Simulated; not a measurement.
All numbers below come from an electronic-structure code, DFT PBE, scalar-relativistic, plane waves, PAW. All cells share a 420 eV cutoff and Γ-centred k meshes spaced at most about 0.3 Å⁻¹ (about 0.25 or finer for metals, 2π included). No spin polarisation in the final relaxations.

Temperature and zero-point effects are left out. All come from trial cells, and lower structures may exist.

Task: Order these relaxed structures of Tl₂SiI₂ by energy, lowest first, with the energy over the lowest of them.
A.

```cif
data_structure
_symmetry_space_group_name_H-M 'I4/mmm'
_symmetry_Int_Tables_number 139
_cell_length_a 4.3926
_cell_length_b 4.3926
_cell_length_c 19.4041
_cell_angle_alpha 90.000
_cell_angle_beta 90.000
_cell_angle_gamma 90.000
_cell_volume 374.40
loop_
_atom_site_label
_atom_site_type_symbol
_atom_site_symmetry_multiplicity
_atom_site_Wyckoff_symbol
_atom_site_fract_x
_atom_site_fract_y
_atom_site_fract_z
_atom_site_occupancy
Tl1 Tl 4 e 0.00000 0.00000 0.41550 1
Si1 Si 2 a 0.00000 0.00000 0.00000 1
I1 I 4 e 0.00000 0.00000 0.15710 1
```

B.

```cif
data_structure
_symmetry_space_group_name_H-M 'I4/mmm'
_symmetry_Int_Tables_number 139
_cell_length_a 4.2756
_cell_length_b 4.2756
_cell_length_c 19.3142
_cell_angle_alpha 90.000
_cell_angle_beta 90.000
_cell_angle_gamma 90.000
_cell_volume 353.08
loop_
_atom_site_label
_atom_site_type_symbol
_atom_site_symmetry_multiplicity
_atom_site_Wyckoff_symbol
_atom_site_fract_x
_atom_site_fract_y
_atom_site_fract_z
_atom_site_occupancy
Tl1 Tl 4 d 0.00000 0.50000 0.25000 1
Si1 Si 2 a 0.00000 0.00000 0.00000 1
I1 I 4 e 0.00000 0.00000 0.40729 1
```

C.

```cif
data_structure
_symmetry_space_group_name_H-M 'P6/mmm'
_symmetry_Int_Tables_number 191
_cell_length_a 5.8464
_cell_length_b 5.8464
_cell_length_c 6.6974
_cell_angle_alpha 90.000
_cell_angle_beta 90.000
_cell_angle_gamma 120.000
_cell_volume 198.25
loop_
_atom_site_label
_atom_site_type_symbol
_atom_site_symmetry_multiplicity
_atom_site_Wyckoff_symbol
_atom_site_fract_x
_atom_site_fract_y
_atom_site_fract_z
_atom_site_occupancy
Tl1 Tl 2 d 0.33333 0.66667 0.50000 1
Si1 Si 1 a 0.00000 0.00000 0.00000 1
I1 I 2 c 0.33333 0.66667 0.00000 1
```

D.

```cif
data_structure
_symmetry_space_group_name_H-M 'P4/mmm'
_symmetry_Int_Tables_number 123
_cell_length_a 5.4670
_cell_length_b 5.4670
_cell_length_c 8.9467
_cell_angle_alpha 90.000
_cell_angle_beta 90.000
_cell_angle_gamma 90.000
_cell_volume 267.39
loop_
_atom_site_label
_atom_site_type_symbol
_atom_site_symmetry_multiplicity
_atom_site_Wyckoff_symbol
_atom_site_fract_x
_atom_site_fract_y
_atom_site_fract_z
_atom_site_occupancy
Tl1 Tl 2 f 0.50000 0.00000 0.00000 1
Si1 Si 1 a 0.00000 0.00000 0.00000 1
I1 I 2 h 0.50000 0.50000 0.23333 1
```

Result: A (0 meV/atom), D (67 meV/atom), B (319 meV/atom), C (396 meV/atom). Forms: A I4/mmm; D P4/mmm; B I4/mmm; C P6/mmm. Even the lowest lies +0.04 eV/atom against the elements.

No dispersion correction is applied, so the spacing and binding between layers, chains or molecules are poorly described (I4/mmm at 37.4 Å³/atom, P4/mmm), and this can change margins and order among such cells. Spin–orbit coupling, which can matter for I and Tl, is left out. Cells relaxed within their symmetry can be saddle points. Some candidate types were left out of the draw beforehand, so a known form may be missing.

Run times: 4 of the runs behind this (PBE cell relaxation; inputs of 5 atoms) needed 79 s to 12 min of wall time each, on one thread of Arm Neoverse V1. Launch command: `dft run input.yaml --threads 1 --pin off --max-ram 2560MiB --backend cpu --events-out ev --progress --plain --runs-dir out`. The hosts were shared with other jobs. The program was a development build.
